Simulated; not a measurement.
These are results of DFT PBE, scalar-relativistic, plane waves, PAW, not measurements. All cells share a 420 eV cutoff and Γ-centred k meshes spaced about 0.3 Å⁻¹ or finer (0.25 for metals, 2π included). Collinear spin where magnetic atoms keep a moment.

All energies are static (0 K, no zero-point motion).

Two relaxed structures of RuF₅:

1. (ferromagnetic moments up to 1.5 μB)

```cif
data_structure
_symmetry_space_group_name_H-M 'I4/m'
_symmetry_Int_Tables_number 87
_cell_length_a 7.2572
_cell_length_b 7.2572
_cell_length_c 3.9698
_cell_angle_alpha 90.000
_cell_angle_beta 90.000
_cell_angle_gamma 90.000
_cell_volume 209.08
loop_
_atom_site_label
_atom_site_type_symbol
_atom_site_symmetry_multiplicity
_atom_site_Wyckoff_symbol
_atom_site_fract_x
_atom_site_fract_y
_atom_site_fract_z
_atom_site_occupancy
Ru1 Ru 2 a 0.00000 0.00000 0.00000 1
F1 F 8 h 0.25466 0.42969 0.50000 1
F2 F 2 b 0.00000 0.00000 0.50000 1
```

2. (ferromagnetic moments up to 1.4 μB)

```cif
data_structure
_symmetry_space_group_name_H-M 'P4/mmm'
_symmetry_Int_Tables_number 123
_cell_length_a 6.7842
_cell_length_b 6.7842
_cell_length_c 3.9606
_cell_angle_alpha 90.000
_cell_angle_beta 90.000
_cell_angle_gamma 90.000
_cell_volume 182.29
loop_
_atom_site_label
_atom_site_type_symbol
_atom_site_symmetry_multiplicity
_atom_site_Wyckoff_symbol
_atom_site_fract_x
_atom_site_fract_y
_atom_site_fract_z
_atom_site_occupancy
Ru1 Ru 1 c 0.50000 0.50000 0.00000 1
F1 F 4 n 0.77297 0.50000 0.00000 1
F2 F 1 d 0.50000 0.50000 0.50000 1
```

**Question.** Which is lower in energy, and by how much?

**Answer.** Cell 1 is lower, by 6 meV/atom. Cell 1 has space group I4/m (No. 87), 17.4 Å³/atom and a gap of 0.14 eV on its mesh; cell 2 has space group P4/mmm (No. 123), 30.4 Å³/atom and a gap of 0.16 eV. In cell 1, Ru has 4 F at 1.85 Å and 2 F at 1.98 Å; around F on a site of symmetry m lies 1 Ru at 1.85 Å; F on a site of symmetry 4/m is surrounded by 2 Ru at 1.98 Å. In cell 2, Ru has 4 F at 1.85 Å and 2 F at 1.98 Å; around F on a site of symmetry m2m lies 1 Ru at 1.85 Å; F on a site of symmetry 4/mmm is surrounded by 2 Ru at 1.98 Å. Both come from trial cells of a structure search. The part of the Crystallography Open Database at hand lists RuF5 in space group No. 14, which no cell shown has.

Weakly bound directions are ill-defined at this level, which has no dispersion term (I4/m, P4/mmm), and this can change margins and order among such cells. Kohn–Sham gaps at this level usually fall short of measured ones. The magnetic state reached may not be the lowest. Small gaps are read on the mesh alone, and bands can cross between its points. Cells relaxed within their symmetry can be saddle points. Some types were kept out of the candidates beforehand, so the set may lack a known form.

Of two of the runs behind this (PBE cell relaxation; inputs of 6 atoms), the shorter took 5 min of wall time and the longer 23 min, on one thread of Intel Xeon at 2.5 GHz (Skylake/Cascade Lake). Launch command: `dft run input.yaml --threads 1 --pin off --max-ram 2560MiB --backend cpu --events-out ev --progress --plain --runs-dir out`. The hosts were shared, so the times are rough. The program was a development build.
